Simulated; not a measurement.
# Two runs on Te2Os

The cell was built from the fluorite type and relaxed in the same program, and has space group Fm-3m; it needn't be a known or the stable phase.

First run: DFT, PBE, all-electron LAPW, scalar-relativistic.

Command: `dft run input.yaml --threads 1 --pin off --max-ram 3072MiB --backend cpu --events-out ev --progress --plain --runs-dir out` The run took about 83 s on 1 thread of a shared machine.

```yaml
crystal:
  lattice:
    - [0.0, 3.2701172158, 3.2701172158]
    - [3.2701172158, 0.0, 3.2701172158]
    - [3.2701172158, 3.2701172158, 0.0]
  atoms:
    - { symbol: Os, position: [0.0, 0.0, 0.0] }
    - { symbol: Te, position: [0.25, 0.25, 0.25] }
    - { symbol: Te, position: [0.75, 0.75, 0.75] }
kpoints:
  mp_grid: { grid: [10, 10, 10] }
  band_path:
    path:
      - [0.0, 0.0, 0.0]
      - [0.5, 0.0, 0.5]
      - [0.625, 0.25, 0.625]
      - [0.375, 0.375, 0.75]
      - [0.0, 0.0, 0.0]
      - [0.5, 0.5, 0.5]
      - [0.5, 0.25, 0.75]
      - [0.5, 0.0, 0.5]
    npoints: 14
scf:
  occupations: { method: fermi_dirac, width: 0.08 }
hamiltonian:
  xc: pbe
  pseudopotentials: { kind: all_electron, lapw: { basis_error: 0.001 } }
output:
  forces: true
  stress: true
  eigenvalues: true
  populations: true
  dos: { projected: true, de: 0.2, e_range: [-14, 8] }
```

Result: converged; pressure -0.01 GPa; no gap on the k mesh; 8 SCF iterations.

Spin–orbit coupling is left out, though it moves levels of the heavy atoms by tenths of an eV or more.

The input is then changed:

```diff
@@ -9,5 +9,5 @@
     - { symbol: Te, position: [0.75, 0.75, 0.75] }
 kpoints:
-  mp_grid: { grid: [10, 10, 10] }
+  mp_grid: { grid: [3, 3, 3] }
   band_path:
     path:
@@ -22,5 +22,6 @@
     npoints: 14
 scf:
-  occupations: { method: fermi_dirac, width: 0.08 }
+  occupations: { method: methfessel_paxton, width: 0.2 }
+  algorithm: density_mixing
 hamiltonian:
   xc: pbe
@@ -31,4 +32,3 @@
   eigenvalues: true
   populations: true
-  dos: { projected: true, de: 0.2, e_range: [-14, 8] }
```

(1) Predict the outcome of the changed run.

Results:

(1) It converged; energy at zero smearing +90.6 meV/atom from the first run; pressure 0.73 GPa; gap on the k mesh 0.13 eV (the mesh can miss the band edges); 9 SCF iterations.
